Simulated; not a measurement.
All numbers below come from DFT PBE, scalar-relativistic, plane waves, PAW. Settings: cutoff 420 eV, Γ-centred meshes spaced at most about 0.3 Å⁻¹, and about 0.25 Å⁻¹ or finer for metals (2π included), Gaussian smearing. No spin polarisation.

These are static total energies at zero pressure.

Question: Which of these relaxed structures of TiSi4Ir is the lowest in energy?
A.

```
Ti Si Ir
1.0
     1.86810    1.07855    7.90890
    -1.86810    1.07855    7.90890
     0.00000   -2.15710    7.90890
Ti Si Ir
1 4 1
Direct
  0.00000 0.00000 0.00000
  0.60378 0.60378 0.60378
  0.11434 0.11434 0.11434
  0.88566 0.88566 0.88566
  0.39622 0.39622 0.39622
  0.50000 0.50000 0.50000
```

B.

```
Ti Si Ir
1.0
     3.61260    0.00000    0.00000
     0.00000    3.61260    0.00000
     0.00000    0.00000    7.27411
Ti Si Ir
1 4 1
Cartesian
  1.8063 1.8063 3.6371
  0.0000 1.8063 5.5555
  1.8063 0.0000 5.5555
  0.0000 1.8063 1.7186
  1.8063 0.0000 1.7186
  0.0000 0.0000 0.0000
```

Answer: B. The other, A, lies 12 meV/atom higher. Forms: B P4/mmm; A R-3m. Counting Si atoms around Ir and Ti (those within 1.25 times the shortest such distance or 1.15 times the sum of covalent radii): B has Ti 8, Ir 8; A has Ti 8, Ir 8. A holds Si–Si nets (shortest 2.48 Å); in B the shortest Si–Si distance is 2.55 Å, near bonding range too. Both come from invented guesses.

The k mesh leaves some 4 meV/atom of noise in the energy of each metallic cell. These runs have no spin–orbit coupling, which can matter for Ir. Cells relaxed within their symmetry can be saddle points. Some structure types and database cells were kept out of the candidates from the start, so a known form may be missing.
